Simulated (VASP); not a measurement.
Crystal: LuBi.

```
Lu Bi
1.0
     0.00000    3.46236    3.46236
     3.46236    0.00000    3.46236
     3.46236    3.46236    0.00000
Lu Bi
1 1
Direct
  0.00000 0.00000 0.00000
  0.25000 0.25000 0.25000
```

The cell was built by a generator and needn't be a form met in nature.

Base run:

| Property | Result |
| --- | --- |
| Program | VASP 6.6.1 |
| Functional | PBE |
| Potentials or basis | VASP PAW PBE potentials, release 64 (Lu, Bi_d) |
| Cutoff | 520 eV |
| k mesh | 6 × 6 × 6 |
| Occupations | fermi-dirac, width 0.02 eV |
| Spin | no spin polarisation |

Its results: band gap on the k mesh 1.49 eV, direct; pressure 0.9 GPa.

Task: The run is repeated on the same cell with these changes: functional from PBE to r2SCAN; occupations from fermi-dirac, width 0.02 eV to gaussian, width 0.01 eV. What comes out?

Result: Band gap on the k mesh 1.82 eV, direct; pressure 0.1 GPa.

Caveats: spin-orbit coupling is left out, which as a rule narrows the gap of such compounds by several tenths of an eV; the PAW data sets were made with another functional, which shifts forces and pressure a little (some runs).

A k mesh can miss the band edges.

Wall times with 2 atoms in the input: PBE single point, 35 s; r2SCAN single point, 1.8 min. They ran on one MPI rank of Intel Xeon Platinum 8488C (Sapphire Rapids). Launch command: `mpirun -np 1 vasp_std > vasp.out`. This isn't a like-for-like benchmark. The hosts were shared with other jobs, which can slow a run.
